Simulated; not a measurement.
# GaBi: from a first guess to the relaxed zincblende type

First guess:

```
CELL_PARAMETERS angstrom
0.00000 3.21951 3.21951
3.21951 0.00000 3.21951
3.21951 3.21951 0.00000
ATOMIC_POSITIONS crystal
Ga 0.00000 0.00000 0.00000
Bi 0.25000 0.25000 0.25000
```

All numbers below come from DFT, PBE, PAW with the program's default frozen-core files, scalar-relativistic.

Cell and atoms relax within the symmetry of the start on a 10×10×10 k mesh with 0.03 eV Fermi–Dirac smearing.

The start is built from a prototype, known or not as a phase of this compound; the cutoff is 420 eV.

No spin–orbit coupling, which matters for the heavy atoms here.

Task: What is the pressure of the first guess?

Result: 0.23 GPa.

Task: What does it relax to?

Result: a = 6.453 Å, b = 6.453 Å, c = 6.453 Å, α = 90.00°, β = 90.00°, γ = 90.00° (conventional cell), 33.58 Å³ per atom:
Space group F-43m (No. 216). a = 6.453 Å, b = 6.453 Å, c = 6.453 Å, α = 90.00°, β = 90.00°, γ = 90.00°
| atom | site | symmetry | x | y | z |
| --- | --- | --- | --- | --- | --- |
| Ga | 4a | -43m | 0.0000 | 0.0000 | 0.0000 |
| Bi | 4d | -43m | 0.2500 | 0.2500 | 0.7500 |

Task: How much energy does the relaxation release?

Result: 0 meV/atom.

Cost: the run behind this (2 atoms in its input) took 20 s (wall time) on one thread (processor not recorded). The program was a development build.
